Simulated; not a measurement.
An input:

```yaml
crystal:
  lattice:
    - [2.8668736397, 0.0, 0.0]
    - [-1.4334368198, 2.4827854014, 0.0]
    - [0.0, 0.0, 9.2477873656]
  atoms:
    - { symbol: Re, position: [1.0, 1.0, 0.0] }
    - { symbol: Re, position: [1.0, 1.0, 0.5] }
    - { symbol: Re, position: [0.3333333333, 0.6666666667, 0.25] }
    - { symbol: Re, position: [0.6666666667, 0.3333333333, 0.75] }
hamiltonian:
  xc: r2scan
  pseudopotentials:
    kind: paw
    paw:
      Re: "pseudopotentials/Re.paw"
basis:
  ecutwfc: 500
  fft_grid_basis: typed
kpoints:
  mp_grid: { grid: [15, 15, 4], shift: [0, 0, 0] }
magnetization:
  spin_polarized: false
scf:
  occupations: { method: fermi_dirac, width: 0.1 }
  lower_state_search: "off"
output:
  stress: true
  write_density: true
  write_potential: true
  elf: true
  volumetric_format: npy
```

and its output:

```
Engine: dft, x86_64-unknown-linux-gnu
Pseudopotentials: kind: paw
Pseudopotential: Re, paw, valence charge 15, recommended cutoff 500 eV (meta_gga) 
Functional definition: r2SCAN
  parameter k0 = 0.174
  parameter k1 = 0.065
  parameter a1 = 4.9479
  exchange = r2scan_x(k0 = k0, k1 = k1, a1 = a1)
  correlation = r2scan_c
Crystal: 4 atoms, lattice volume = 65.824 Å³
Basis set: ecut = 500 eV, 1653 PW (Γ), exchange–correlation on 96×96×288 points (64 copies of the dense FFT grid, shifted against one another)
Bands: 36, of which v1, the nominal top of the filled ones, is band 30 counted from 1 (29 counted from 0)
Symmetry: 24 space group operations
Space group: P63/mmc (ITA 194), of the structure as read, at distance tolerance 4.0e-5 Å
k-points: 81 of 900
Non-local potential: Re, projectors of the file, l = 0: 3, l = 1: 2, l = 2: 2, l = 3: 1
PAW form: soft (Blöchl's): semilocal exchange-correlation on the pseudo side does not see the compensation charge
PAW frozen core: Re, regenerated for the run's functional (the file was generated under x = pbe(κ = 0.804, μ = 0.2195149727645171), c = pbe(β = 0.06672455060314922))
PAW one-centre angular grid: Re, 590 points (default); XC on 160 Gauss nodes
Initial density: superposition of atomic densities (neutral atoms: chi_scale 0, normalization atom), corrected by the library's trained network
Initial wavefunctions: pseudopotential atomic-orbital guess
Functional: x = r2scan, c = r2scan; τ floored in thin density (d = 2e-4 eV/Å³)
SCF iter   1: F=-43522.451878 eV  HF=-43522.424397 eV  |F-HF|=2.75e-2  |Δ(HF+E_count)|=         —  Δρ=1.03e-2  dr2=4.06e-2  dr2_τ=2.34e-1  ethr=1.77e-3  ⟨swp⟩=5.0  Hψ=10317  notcnv=0
SCF iter   2: F=-43522.465412 eV  HF=-43522.464388 eV  |F-HF|=1.02e-3  |Δ(HF+E_count)|=   4.00e-2  Δρ=5.67e-3  dr2=1.29e-2  dr2_τ=2.72e-3  ethr=6.77e-5  ⟨swp⟩=2.0  Hψ=4989  notcnv=0
SCF iter   3: F=-43522.470927 eV  HF=-43522.469745 eV  |F-HF|=1.18e-3  |Δ(HF+E_count)|=   5.36e-3  Δρ=2.93e-3  dr2=2.85e-3  dr2_τ=5.79e-4  ethr=2.15e-5  ⟨swp⟩=2.0  Hψ=4272  notcnv=0
SCF iter   4: F=-43522.471923 eV  HF=-43522.471970 eV  |F-HF|=4.68e-5  |Δ(HF+E_count)|=   2.22e-3  Δρ=4.81e-4  dr2=1.95e-4  dr2_τ=2.34e-5  ethr=4.75e-6  ⟨swp⟩=2.0  Hψ=4392  notcnv=0
SCF iter   5: F=-43522.472049 eV  HF=-43522.472049 eV  |F-HF|=6.03e-7  |Δ(HF+E_count)|=   7.91e-5  Δρ=8.65e-5  dr2=6.17e-6  dr2_τ=7.46e-7  ethr=3.24e-7  ⟨swp⟩=2.0  Hψ=4362  notcnv=0
SCF iter   6: F=-43522.472049 eV  HF=-43522.472050 eV  |F-HF|=1.05e-7  |Δ(HF+E_count)|=   3.10e-7  Δρ=1.80e-5  dr2=3.14e-7  dr2_τ=9.09e-8  ethr=1.03e-8  ⟨swp⟩=2.0  Hψ=4076  notcnv=0  defer=2
SCF iter   7: F=-43522.472050 eV  HF=-43522.472050 eV  |F-HF|=1.01e-9  |Δ(HF+E_count)|=   8.08e-8  Δρ=4.90e-6  dr2=1.70e-8  dr2_τ=9.94e-10  ethr=1.67e-10  ⟨swp⟩=8.5  Hψ=17753  notcnv=0
SCF 1 converged in 7 iterations: F = -43522.472050 eV  dr2 = 1.70e-8
SCF converged after 7 iterations
Free energy (F): -43522.472050 eV
Harris-Foulkes:  -43522.472050 eV  (|F-HF|=1.01e-9)
Internal energy: -43522.368741 eV  (E = F + TS)
E sigma→0 (E₀):  -43522.420395 eV
Entropy (-TS):   -0.103309 eV (-25.827 meV/atom)
Fermi energy:    20.936013 eV
--- Per-component energies (eV) ---
  E_band       = -518.352225
  E_kinetic    = 2140.755659
  E_local      = -3404.354007  (includes V_loc(G=0)·N_el)
  E_nonlocal   = 199.026628
  E_hartree    = 1195.459582
  E_xc         = -1538.163102
  E_vxc        = -1349.447117  (∫ρ·V_xc dr)
  E_paw        = -34755.492232  (= ΣΔE_a)
  E_vpaw       = -565.739027  (= ΣTr[D̂ρ^β])
  E_aug_tail   = -0.000137  (compensation charges beyond the density's cutoff)
  E_vtau       = 70.483855  (kinetic-family band-sum trace: ∫τ·v_τ [+ j·A + Jᵃ·Aᵃ] dr)
  E_ewald      = -7357.717649
  E_core_change = -1.883482  (= ΣΔE_core)
  E_smearing   = -0.103309  (= −TS)
  E_closure    = 0.000000  (closes the sum)
  Σ components = -43522.472050   (vs F -43522.472050, Δ=0.00e0)
--- Stress (GPa, compression-positive) ---
      -34.049656       0.000000       0.000000
        0.000000     -34.049656       0.000000
        0.000000       0.000000     -34.180279
  P = ⅓ Tr σ = -34.0932 GPa (-340.932 kbar)
--- Band table (eV; the first three rows and the last of 81) ---
  k-point 0: bands = ["-60.9961", "-60.9704", "-60.9286", "-60.9026", "-22.6541", "-22.2491", "-22.1591", "-21.8808", "-21.8808", "-21.8162", "-21.8162", "-21.8146", "-21.8146", "-21.7493", "-21.7493", "-21.7298", "11.2244", "13.4727", "13.5300", "14.6921", "18.5833", "18.6734", "19.2536", "19.2536", "19.2597", "19.2597", "19.5076", "19.8650", "19.8650", "19.9502", "19.9502", "21.1464", "21.5550", "21.5550", "22.3175", "22.3175"]
  k-point 1: bands = ["-60.9933", "-60.9758", "-60.9231", "-60.9054", "-22.6210", "-22.3838", "-22.0208", "-21.8758", "-21.8758", "-21.8405", "-21.8405", "-21.7902", "-21.7902", "-21.7665", "-21.7543", "-21.7543", "11.3979", "12.6482", "14.2057", "14.6771", "18.7723", "18.9052", "19.3113", "19.3113", "19.3273", "19.3273", "19.3947", "19.7612", "19.7612", "19.8363", "19.8363", "20.6682", "21.7079", "21.7079", "22.2544", "22.2544"]
  k-point 2: bands = ["-60.9857", "-60.9857", "-60.9132", "-60.9132", "-22.5262", "-22.5262", "-21.8699", "-21.8699", "-21.8617", "-21.8617", "-21.8617", "-21.8617", "-21.7687", "-21.7687", "-21.7687", "-21.7687", "11.8967", "11.8967", "14.5701", "14.5701", "19.1068", "19.1068", "19.4233", "19.4233", "19.4233", "19.4233", "19.6522", "19.6522", "19.6522", "19.6522", "19.6866", "19.6866", "22.0171", "22.0171", "22.0171", "22.0171"]
  k-point 80: bands = ["-60.9145", "-60.9145", "-60.8723", "-60.8723", "-22.4442", "-22.4442", "-22.3818", "-22.3818", "-22.2746", "-22.2746", "-22.2458", "-22.2458", "-21.9930", "-21.9930", "-21.9414", "-21.9414", "16.4033", "16.4033", "16.8811", "16.8811", "17.2224", "17.2224", "17.5772", "17.5772", "18.7572", "18.7572", "18.8237", "18.8237", "20.9302", "20.9302", "21.9714", "21.9714", "23.7951", "23.7951", "24.0479", "24.0479"]
```

Launched by

```sh
dft run input.yaml --threads 1 --pin off --max-ram 3584MiB --backend cpu --events-out ev --progress --plain --runs-dir out
```

On 1 thread of Intel(R) Xeon(R) Platinum 8259CL CPU @ 2.50GHz (Skylake/Cascade Lake) (shared host) this took about 29 s of wall time and 29 s of CPU time.
